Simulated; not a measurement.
The system is TiS.

```
Ti S
1.0
     3.60866    0.00000    0.00000
    -1.80433    3.12519    0.00000
     0.00000    0.00000    3.52187
Ti S
1 1
Direct
  0.00000 0.00000 0.00000
  0.66667 0.33333 0.50000
```

The cell comes from a database or a generator and needn't be the stable form of this composition.

```yaml
Program: an electronic-structure code
Task: relaxation of cell and atoms
Functional: PBEsol0
Potentials_or_basis: built-in PAW
Cutoff: "420 eV (not typed: the program's choice for these potentials)"
k_mesh: 5 × 5 × 4
Occupations: fermi-dirac, width 0.05 eV
Spin: no spin polarisation
```

At the start: volume 19.86 Å³/atom.

Question: How do energy, volume and symmetry change on relaxing?

Answer: It ends after 8 steps and the volume is 14.13 Å³/atom (-28.9 %); space group P-6m2 (No. 187, to 0.05 Å).

The path:
```csv
step,energy change (eV),largest force (eV/Å),volume (Å³)
1,0.0000,0.0000,39.72
2,-0.8225,0.0000,34.57
3,-1.3115,0.0000,29.68
4,-1.3366,0.0000,27.61
5,-1.3470,0.0000,28.19
6,-1.3472,0.0000,28.26
7,-1.3472,0.0000,28.25
8,-1.3451,0.0000,28.25
```

Final structure:
```
Ti S
1.0
     3.21014    0.00000    0.00000
    -1.60507    2.78006    0.00000
     0.00000    0.00000    3.16573
Ti S
1 1
Direct
  0.00000 0.00000 0.00000
  0.66667 0.33333 0.50000
```

Caveat: the k mesh is coarse (spacing up to 0.45 Å⁻¹), so the values aren't converged, least of all with exact exchange; the volume moved by over 15 %; the plane-wave basis is chosen anew once the cell has moved, so the energies of steps on either side of that aren't comparable; the PAW data sets come from PBE, with cores solved anew for the run's functional, which leaves a small shift of forces and pressure.

The PBEsol0 cell relaxation behind this (2 atoms in its input) needed 83 s of wall time on one NVIDIA H100 GPU, with 2 threads of AMD EPYC 7R13 (Zen 3). The host was shared, so the time is rough. The program was a development build.
